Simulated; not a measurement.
All numbers below come from DFT PBE, scalar-relativistic, plane waves, PAW. All cells share a 420 eV cutoff and Γ-centred k meshes spaced at most about 0.3 Å⁻¹ (about 0.25 or finer for metals, 2π included). No spin polarisation.

These are static total energies at zero pressure.

Two relaxed structures of Bi3SbO3:

A.

```cif
data_structure
_symmetry_space_group_name_H-M 'P3m1'
_symmetry_Int_Tables_number 156
_cell_length_a 3.7345
_cell_length_b 3.7345
_cell_length_c 12.9807
_cell_angle_alpha 90.000
_cell_angle_beta 90.000
_cell_angle_gamma 120.000
_cell_volume 156.79
loop_
_atom_site_label
_atom_site_type_symbol
_atom_site_symmetry_multiplicity
_atom_site_Wyckoff_symbol
_atom_site_fract_x
_atom_site_fract_y
_atom_site_fract_z
_atom_site_occupancy
Sb1 Sb 1 a 0.00000 0.00000 0.56551 1
Bi1 Bi 1 a 0.00000 0.00000 0.88433 1
Bi2 Bi 1 c 0.66667 0.33333 0.12230 1
Bi3 Bi 1 b 0.33333 0.66667 0.40878 1
O1 O 1 c 0.66667 0.33333 0.81773 1
O2 O 1 a 0.00000 0.00000 0.19487 1
O3 O 1 b 0.33333 0.66667 0.00647 1
```

B.

```cif
data_structure
_symmetry_space_group_name_H-M 'R3m:H'
_symmetry_Int_Tables_number 160
_cell_length_a 7.6862
_cell_length_b 7.6862
_cell_length_c 10.9139
_cell_angle_alpha 90.000
_cell_angle_beta 90.000
_cell_angle_gamma 120.000
_cell_volume 558.39
loop_
_atom_site_label
_atom_site_type_symbol
_atom_site_symmetry_multiplicity
_atom_site_Wyckoff_symbol
_atom_site_fract_x
_atom_site_fract_y
_atom_site_fract_z
_atom_site_occupancy
Sb1 Sb 3 a 0.33333 0.66667 0.70864 1
Bi1 Bi 9 b 0.48428 0.51572 0.20367 1
O1 O 9 b 0.19725 0.80275 0.29816 1
```

**Question.** Which would you expect to be lower, and how large is the difference?

**Answer.** A is lower, by 26 meV/atom. A has space group P3m1 (No. 156), 22.4 Å³/atom and no gap on its mesh; B has space group R3m (No. 160), 26.6 Å³/atom and a gap of 0.67 eV. The shortest distance is 2.32 Å (Bi–O) in A and 2.18 Å (Bi–O) in B. In A, around Sb lie 3 Bi at 2.96 Å; Bi on its first site is surrounded by 3 O at 2.32 Å and 3 O at 2.68 Å; O on its first site is surrounded by 3 Bi at 2.32 Å; 4 more sites not described. In B, around Sb lie 3 Bi at 3.07 Å; Bi is surrounded by 2 O at 2.18 Å, 1 O at 2.68 Å and 1 Sb at 3.07 Å; O is surrounded by 2 Bi at 2.18 Å. Both come from invented guesses. The lowest form computed isn't among them: it has space group Pm (No. 6), 21.9 Å³/atom and lies 115 meV/atom below the best shown.

For metals, differences of a few meV/atom aren't resolved. Weakly bound directions are ill-defined at this level, which has no dispersion term (P3m1), and this can change margins and order among such cells. Spin–orbit coupling, which can matter for Bi and Sb, is left out. Kohn–Sham gaps at this level usually fall short of measured ones. The missing spin–orbit coupling can work the other way here. Cells relaxed within their symmetry can be saddle points. Some candidate types were left out of the draw beforehand, so a known form may be missing.
